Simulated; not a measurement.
**GaP: rattling a relaxed structure**

The structure comes from a generated guess, relaxed at this level; another structure or a mixture of phases may lie lower.

Level of theory: DFT PBE, scalar-relativistic, plane waves, PAW. Cutoff 420 eV; k points 12×12×4 on the computed 4-atom cell (Γ-centred); Gaussian smearing, width 0.02 eV; no spin polarisation.

The cell below (4 atoms, space group P6_3mc (No. 186)) is relaxed within its symmetry.

```xyz
4
Lattice="3.8816 0.0000 0.0000 -1.9408 3.3615 0.0000 0.0000 0.0000 6.3953" Properties=species:S:1:pos:R:3 pbc="T T T"
Ga    1.9408    1.1205    3.2180
Ga    0.0000    2.2410    0.0203
P     1.9408    1.1205    5.6095
P     0.0000    2.2410    2.4119
```

For the test a repeat of it with 8 atoms (edges 3.88, 6.40, 6.72 Å) was strained at random (σ = 1.5 % a component), the atoms were moved at random (σ = 0.05 Å), and all was relaxed again on a coarse 4×2×2 mesh (in the run’s order of axes) with 0.10 eV smearing, with no symmetry imposed.

Question: What happens?

Answer: It returns, within 1 meV/atom of the unmoved cell on that mesh and with the same symmetry when read at 0.1 Å (Cmc2_1 at 0.01 Å, so small strains and shifts remain). No instability shows in this cell; modes of other wave vectors, which need another repeat, aren't tested.

Wall-clock times, where recorded: PBE single point (8 atoms), 6.8 s; PBE cell relaxation (2 runs, 4 to 8 atoms), 43 to 44 s each. They ran on one thread of Arm Neoverse V1. The times give a sense of scale, and aren't a controlled comparison. The hosts were shared, and the program was a development build.
